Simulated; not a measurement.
**Ni, bcc: geometry optimisation**

The calculation used DFT, RPBE, plane waves (420 eV) with PAW, scalar-relativistic. The PAW files were generated under PBE, with cores re-solved for the functional.

k-point mesh 16×16×16, Fermi-Dirac smearing 0.05 eV, starting moments 0.80 μB. Cell and atoms relax.

Starting structure:

```yaml
crystal:
  lattice:
    - [-1.3984527048, 1.3984527048, 1.3984527048]
    - [1.3984527048, -1.3984527048, 1.3984527048]
    - [1.3984527048, 1.3984527048, -1.3984527048]
  atoms:
    - { symbol: Ni, position: [0.0, 0.0, 0.0], spin: 0.8 }
hamiltonian:
  xc: rpbe
  pseudopotentials:
    kind: paw
    paw:
      Ni: "pseudopotentials/Ni.paw"
basis:
  ecutwfc: 420
  fft_grid_basis: typed
kpoints:
  mp_grid: { grid: [16, 16, 16], shift: [0, 0, 0] }
magnetization:
  spin_polarized: true
scf:
  occupations: { method: fermi_dirac, width: 0.05 }
relax:
  max_steps: 60
  f_tol: 0.01
  cell: {}
```

Task: The pressure at the start is 6.3 GPa. By how much does the volume change?

Result: From 10.94 to 11.31 Å³ per atom, 3.4 %. The final cell has a = 2.828 Å.

Task: How much energy does the relaxation gain?

Result: 7.0 meV per atom.

Path of the relaxation (the plane waves are chosen anew near the end, which can shift the energy a little):

```
step  E − E(final) (meV/atom)  V (Å³/atom)  P (GPa)  max force (eV/Å)
   0                     7.03       10.940     6.30             0.000
   1                     1.94       11.117     3.15             0.000
   2                     0.19       11.300     0.18             0.000
   3                     0.19       11.312     0.00             0.000
   4                     0.00       11.312    -0.04             0.000
```

Task: Which magnetic state does it end in?

Result: ferromagnetic, net 0.57 μB per atom; moments 0.60 μB.

Timing: the RPBE relaxation behind this took 8.9 s on 2 threads of Arm Neoverse V2. The host was shared with other jobs. The program was a development build.
